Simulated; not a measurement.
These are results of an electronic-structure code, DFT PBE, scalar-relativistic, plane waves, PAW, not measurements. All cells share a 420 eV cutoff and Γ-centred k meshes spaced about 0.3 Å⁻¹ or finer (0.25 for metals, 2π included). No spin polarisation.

These are static total energies at zero pressure.

Two relaxed structures of Ge2Sb2Se:

A.

```yaml
crystal:
  lattice:
    - [11.48303, 0.00000, 0.00000]
    - [0.00000, 2.09641, 3.58238]
    - [0.00000, -2.09641, 3.58238]
  atoms:
    - { symbol: Ge, position: [0.81226, 0.99703, 0.99703] }
    - { symbol: Ge, position: [0.18774, 0.99703, 0.99703] }
    - { symbol: Sb, position: [0.29498, 0.66061, 0.66061] }
    - { symbol: Sb, position: [0.70502, 0.66061, 0.66061] }
    - { symbol: Se, position: [0.00000, 0.84812, 0.84812] }
```

B.

```yaml
crystal:
  lattice:
    - [-2.09744, 6.04540, 3.01765]
    - [2.09744, -6.04540, 3.01765]
    - [2.09744, 6.04540, -3.01765]
  atoms:
    - { symbol: Ge, position: [0.67672, 0.01498, 0.66174] }
    - { symbol: Ge, position: [0.35324, 0.01498, 0.33826] }
    - { symbol: Sb, position: [0.09170, 0.23236, 0.85934] }
    - { symbol: Sb, position: [0.37302, 0.23236, 0.14066] }
    - { symbol: Se, position: [0.75532, 0.25532, 0.50000] }
```

Task: Which would you expect to be lower, and how large is the difference?

Result: B is lower, by 53 meV/atom. A has space group Amm2 (No. 38), 34.5 Å³/atom and a gap of 0.17 eV on its mesh; B has space group Imm2 (No. 44), 30.6 Å³/atom and no gap. Counting Ge or Sb atoms around Se (for each partner element, those within 1.25 times its shortest distance or 1.15 times the sum of covalent radii, where it is the nearest in units of that sum or under 1.3), A and B both have Se 2. Both come from trial cells of a structure search.

Weakly bound directions are ill-defined at this level, which has no dispersion term (Amm2), and this can change margins and order among such cells. Spin–orbit coupling, which can matter for Sb, is left out. Kohn–Sham gaps at this level usually fall short of measured ones. The missing spin–orbit coupling can work the other way here. Small gaps are read on the mesh alone, and bands can cross between its points. Cells relaxed within their symmetry can be saddle points.

Of two of the runs behind this (PBE cell relaxation; inputs of 5 atoms), the shorter took 2.6 min of wall time and the longer 12 min, on one thread of Intel Xeon Platinum 8259CL (Skylake/Cascade Lake). Launch command: `dft run input.yaml --threads 1 --pin off --max-ram 2560MiB --backend cpu --events-out ev --progress --plain --runs-dir out`. The hosts were shared, so the times are rough. The program was a development build.
